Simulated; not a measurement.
**LaS, relaxed from a wurtzite start to space group P6_3/mmc (read at 0.02 Å)**

Level of theory: DFT, PBE, scalar-relativistic, no spin polarisation; plane waves to 420 eV with PAW datasets, 10×10×6 k-mesh, Gaussian smearing of 0.05 eV. The datasets are the program's generated set soft_2.

```
CELL_PARAMETERS angstrom
4.94638 0.00000 0.00000
-2.47319 4.28369 0.00000
0.00000 0.00000 5.83859
ATOMIC_POSITIONS crystal
La 0.66667 0.33333 0.06260
La 0.33333 0.66667 0.56260
S 0.66667 0.33333 0.56260
S 0.33333 0.66667 0.06260
```

This is a trial structure; measured cells of the compound in the Crystallography Open Database are in space group Fm-3m (rock salt).

The cell above was scaled in volume, and shape and atoms were relaxed at each volume within its symmetry. Energies are counted from the cell above.

| V (Å³/atom) | ΔE (meV/atom) | P (GPa) |
| --- | --- | --- |
| 29.23 | 19.0 | 3.8 |
| 29.69 | 9.8 | 2.6 |
| 30.31 | 2.3 | 1.2 |
| 30.93 | 0.0 | 0.0 |
| 31.55 | 2.2 | -1.1 |
| 32.17 | 8.5 | -2.1 |
| 33.09 | ? | ? |
| 34.02 | 48.0 | -4.6 |

Q: Fill in the withheld row.

A: ΔE (meV/atom): 24.7, P (GPa): -3.4.

Q: What do the points give for the equilibrium volume, the bulk modulus and its pressure derivative (third-order Birch–Murnaghan)?

A: V0 = 30.93 Å³/atom, B0 = 59 GPa, B0′ = 4.4.

B0·V0 = 59.0 GPa × 30.93 Å³ = 11.39 eV/atom sets the scale: near the minimum ΔE ≈ ½ B0 V0 x², with x = V/V0 − 1, and a pressure of 0.6 GPa squeezes the volume by about 1 %. At the ends of the curve: x = −5.5 % predicts 17.2 meV/atom and the run gives 19.0; x = +10.0 % predicts 57.0 meV/atom and the run gives 48.0. The lopsidedness is anharmonic: atoms resist being pushed together more than being pulled apart.

For elements this heavy, spin–orbit coupling would shift levels and gaps; it isn't included here. The run is a metal.

Wall-clock times with 4 atoms in the input, where recorded: PBE fixed-volume relaxation (7 runs), 18 to 24 s each; PBE single point, 41 s. They ran on 2 threads of Arm Neoverse V1. Launch command: `dft run input.yaml --threads 2 --pin off --max-ram 2662MiB --backend cpu --events-out ev --progress --plain --runs-dir out`. The times give a sense of scale, and aren't a controlled comparison. The hosts were shared, and the program was a development build.
